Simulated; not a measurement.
## GaAs₂ polymorphs, one row open

Theory: DFT PBE, scalar-relativistic, plane waves, PAW. All cells share a 420 eV cutoff and Γ-centred k meshes spaced about 0.3 Å⁻¹ or finer (0.25 for metals, 2π included). No spin polarisation.

All energies are static (0 K, no zero-point motion). Rows are sorted by volume; energies count from the lowest form computed. Coordination counts As atoms around Ga (those within 1.25 times the shortest such distance or 1.15 times the sum of covalent radii, 1.27 where that leaves under three; a plus sign parts nearer from farther groups).

```csv
row,form,source,atoms,coordination,V (Å³/atom),gap on mesh (eV),ΔE (meV/atom)
1,"cadmium iodide type, P-3m1",invented,3,Ga 6,20.2,0,92
2,"pyrite type, Pa-3",invented,12,Ga 6,21.1,0,44
3,P-6m2,invented,3,Ga 6,22.9,0,?
4,I4_122,invented,6,Ga 4,24.5,0,17
5,R-3m,invented,6,Ga 4,25.3,0,34
6,P-3m1,invented,6,Ga 3+1,25.5,0,0
```

The cell of row 3:

```
Ga As
1.0
     3.83538    0.00000    0.00000
    -1.91769    3.32154    0.00000
     0.00000    0.00000    5.39040
Ga As
1 2
Direct
  0.00000 0.00000 0.50000
  0.33333 0.66667 0.77286
  0.33333 0.66667 0.22714
```

Question: Estimate the missing energy, and say where the row ranks.

Answer: 185 meV/atom, which puts it above row 1, the highest in the table. Counting As atoms around Ga, row 3 has Ga 6 and the lowest form (row 6) has Ga 3+1. Row 3 holds As–As pairs (shortest 2.45 Å); the lowest form (row 6) holds As–As nets (shortest 2.62 Å).

An observed structure of this formula, if there is one, may be missing.

Weakly bound directions are ill-defined at this level, which has no dispersion term (P-3m1 at 25.5 Å³/atom, R-3m), and this can change margins and order among such cells. In P-3m1 at 20.2 Å³/atom, P-6m2 an odd number of electrons in the primitive cell allows no gap without spin; a larger cell or a magnetic state could open one. Cells relaxed within their symmetry can be saddle points. Some structure types and database cells were kept out of the candidates from the start, so a known form may be missing.

All three forms with six As around Ga lie above the three with fewer neighbours, though pyrite (44 meV/atom) and R-3m (34) are close. One possible reason is that Ga, with only s and p valence orbitals, favours a few directional bonds over six electron-poor ones; the other is the missing dispersion attraction, which would favour the denser cells. Volume alone does not set the order, since P-6m2 is less dense than the other two six-coordinate forms yet lies highest.

In P-6m2 the As–As distance of 2.45 Å is that of a normal single bond, so the penalty probably comes from the Ga site. Its trigonal prism eclipses the As atoms, and Ga has no partly filled d shell to repay that. Counted as Ga(III) and singly bonded As pairs, the cell is also one electron short, in keeping with its metallicity.

The energies rank the polymorphs only against each other and don't show whether any resists decomposition into GaAs and arsenic.

Wall times, where recorded: PBE cell relaxation (12 runs, 3 to 12 atoms), 15 s to 8.7 min each on one thread; PBE phonon run, 9 min on 3 threads. They ran on Intel Xeon Platinum 8488C (Sapphire Rapids). Launch command of the longest: `dft run input.yaml --threads 3 --pin off --max-ram 7680MiB --backend cpu --events-out ev --progress --plain --runs-dir out`. This isn't a like-for-like benchmark. The hosts were shared, and the program was a development build.
